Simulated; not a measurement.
Method: DFT PBE, scalar-relativistic, plane waves, PAW. All cells share a 420 eV cutoff and Γ-centred k meshes spaced at most about 0.3 Å⁻¹ (about 0.25 or finer for metals, 2π included). No spin polarisation in the final relaxations.

These are static total energies at zero pressure.

Two relaxed structures of Sn:

A.

```
CELL_PARAMETERS angstrom
4.25307 0.00000 0.00000
0.00000 4.25307 0.00000
0.00000 0.00000 8.12896
ATOMIC_POSITIONS crystal
Sn 0.00000 0.50000 0.00000
Sn 0.50000 0.00000 0.50000
Sn 0.00000 0.00000 0.25000
Sn 0.00000 0.00000 0.75000
```

B.

```
CELL_PARAMETERS angstrom
-4.58568 4.58568 4.58568
4.58568 -4.58568 4.58568
4.58568 4.58568 -4.58568
ATOMIC_POSITIONS crystal
Sn 0.31881 0.31881 0.31881
Sn 0.00000 0.00000 0.68119
Sn 0.00000 0.68119 0.00000
Sn 0.68119 0.00000 0.00000
Sn 0.68119 0.68119 0.68119
Sn 0.00000 0.00000 0.31881
Sn 0.00000 0.31881 0.00000
Sn 0.31881 0.00000 0.00000
```

Task: Which is lower in energy, and by how much?

Result: B is lower, by 128 meV/atom. A has space group P4_2/mmc (No. 131), 36.8 Å³/atom and no gap on its mesh; B has space group Im-3m (No. 229), 48.2 Å³/atom and no gap. The lower one is the more open, so pressure narrows the difference. In A, around Sn on a site of symmetry mmm lie 4 Sn at 2.94 Å; Sn on a site of symmetry -4m2 is surrounded by 4 Sn at 2.94 Å. In B, Sn has 4 Sn at 2.88–2.92 Å. Both come from invented guesses. The part of the Crystallography Open Database at hand lists Sn in space groups No. 15, 139, 141, 225, 227; no cell shown has one of them.

The zero gap of Im-3m may come from the functional, which often closes small gaps, or the cell may be a true semimetal. With atoms moved at random, Im-3m came back. Other cells relaxed within their symmetry can be saddle points.

Of two of the runs behind this (PBE cell relaxation; inputs of 4 to 8 atoms), the shorter needed 1.7 min of wall time and the longer 2.2 min, on one thread of Arm Neoverse V1. Launch command: `dft run input.yaml --threads 1 --pin off --max-ram 2560MiB --backend cpu --events-out ev --progress --plain --runs-dir out`. The hosts were shared, and the program was a development build.
